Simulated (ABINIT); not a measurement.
Here is an ABINIT 10.8.3 (patched build) calculation.

Contents of run.abi:

```
# Datasets
ndtset 2

# Pseudopotentials
pp_dirpath "./"
pseudos "Ag.GGA_PBE-JTH.xml, Au.GGA_PBE-JTH.xml"

# Structure
acell 3*1.0
rprim
     8.4260888567     0.0000000000     0.0000000000
     0.0000000000     8.4260888567     0.0000000000
     0.0000000000     0.0000000000     8.5204049742
ntypat 2
znucl 47 79
natom 4
typat 1 2 2 2
xred
            0.0            0.0            1/2
            1/2            1/2   0.2217337000
            1/2            1/2   0.7782663000
            0.0            0.0            0.0

# Plane-wave basis
ecut 20.0
pawecutdg 40.0
pawovlp -1

# Exchange and correlation
ixc -116133

# SCF cycle
nstep 80

# Output
iomode 3
prteig 0
prtebands 0
prtwf 0

# Dataset 1: electrons
kptopt1 1
ngkpt1 4 4 4
nshiftk1 1
shiftk1 0.0 0.0 0.0
nband1 27
occopt1 3
tsmear1 0.2 eV
tolvrs1 1.0e-10
prtden1 1

# Dataset 2: positron in the electrons' density
positron2 1
ixcpositron2 31
getden2 1
kptopt2 0
nkpt2 1
kpt2 0.0 0.0 0.0
nband2 1
occopt2 2
occ2 1.0
posocc2 1.0
toldfe2 1.0e-7
nline2 10
nnsclo2 2
optforces2 0
optstress2 0
prtden2 0
```

Potentials or basis: JTH PAW PBE v2.0.

Launch:

```sh
$ abinit run.abi > log 2>&1
```

(1) What does it give for the positron lifetime, core in the independent-particle model?

(2) Predict the positron lifetime.

(3) Predict the largest force.

## Answers

(1) 222 ps.

(2) 219 ps.

(3) 24.585 eV/Å.

Caveat: the PAW basis is incomplete for the positron; the atomic spheres overlap; the PAW data sets were made with another functional, which shifts forces and pressure a little.

Run time: the ABINIT run behind this (4 atoms in its input) took 97 s of wall time on one thread of Intel Xeon Platinum 8488C (Sapphire Rapids). The host was shared, so the time is rough.
